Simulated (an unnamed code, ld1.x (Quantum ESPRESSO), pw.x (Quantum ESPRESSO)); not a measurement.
## silver (Ag): does the PAW potential hold in the solid?

```
Element                 : silver (Ag)
Generator               : ld1.x (Quantum ESPRESSO) 7.5
Type                    : PAW
Functional              : PBEsol
Relativity              : scalar-relativistic
Frozen core             : [Ar] 3d10
Valence charge          : 19
Reference configuration : 4s2 4p6 4d10 5s1 5p0
Partial waves           : 4s (bound): rcut 1.20, rcutus 1.35 bohr; 5s (bound): rcut 1.20, rcutus 1.35 bohr; 4p (bound): rcut 1.35, rcutus 1.70 bohr; 5p (bound, empty): rcut 1.35, rcutus 1.70 bohr; 4d (bound): rcut 1.55, rcutus 2.15 bohr; 4d channel at -0.1 Ry: rcut 1.55, rcutus 2.15 bohr
Local potential         : all-electron potential smoothed inside 1.55 bohr (lloc = -1)
Core correction         : Bessel-smoothed model core, default radius (core density twice the valence density)
Augmentation charge     : BESSEL, radius 0.90 bohr
```

Crystal test: diamond Ag in pw.x 7.5, no spin, 8³ k-points, Fermi–Dirac smearing 0.01 Ry, cutoffs 50/400 Ry. The lattice is a test structure that the element need not adopt, and mesh and smearing are coarse.

pw.x input:

```
&control
  calculation='scf', prefix='x', pseudo_dir='./', outdir='./tmp', tstress=.true., disk_io='none'
/
&system
  ibrav=0, nat=2, ntyp=1, ecutwfc=50, ecutrho=400, nbnd=29,
  occupations='smearing', smearing='fd', degauss=0.01
/
&electrons
  conv_thr=1e-09, mixing_beta=0.4, electron_maxstep=70
/
ATOMIC_SPECIES
Ag 1.0 Ag.UPF
CELL_PARAMETERS angstrom
  0.00000000 3.01822242 3.01822242
  3.01822242 0.00000000 3.01822242
  3.01822242 3.01822242 0.00000000
ATOMIC_POSITIONS crystal
Ag 0.0000 0.0000 0.0000
Ag 0.2500 0.2500 0.2500
K_POINTS automatic
8 8 8 0 0 0
```

```bash
pw.x < Ag.scf.in > Ag.scf.out
```

Question: How does the run end?

Answer: Failed (cdiaghg: S matrix not positive definite). The atomic test gives a lowest overlap eigenvalue of -55.82 in the p channel. The ghost test of this file was not conclusive. Its overlap operator is not positive definite. Atomic configuration tests: test run stopped at test 3 of 7 (negative rho). The log shows:

```
Message from routine setup:
     using ibrav=0 with symmetry is DISCOURAGED, use correct ibrav instead
     lattice parameter (alat)  =       8.0661  a.u.
     unit-cell volume          =     371.0909 (a.u.)^3
     number of electrons       =        38.00
     number of Kohn-Sham states=           29
     kinetic-energy cutoff     =      50.0000  Ry
     charge density cutoff     =     400.0000  Ry
     scf convergence threshold =      1.0E-09
     Exchange-correlation= SLA  PW   PSX  PSC
     number of k points=    29  Fermi-Dirac smearing, width (Ry)=  0.0100
     Error in routine cdiaghg (55):
     S matrix not positive definite
```
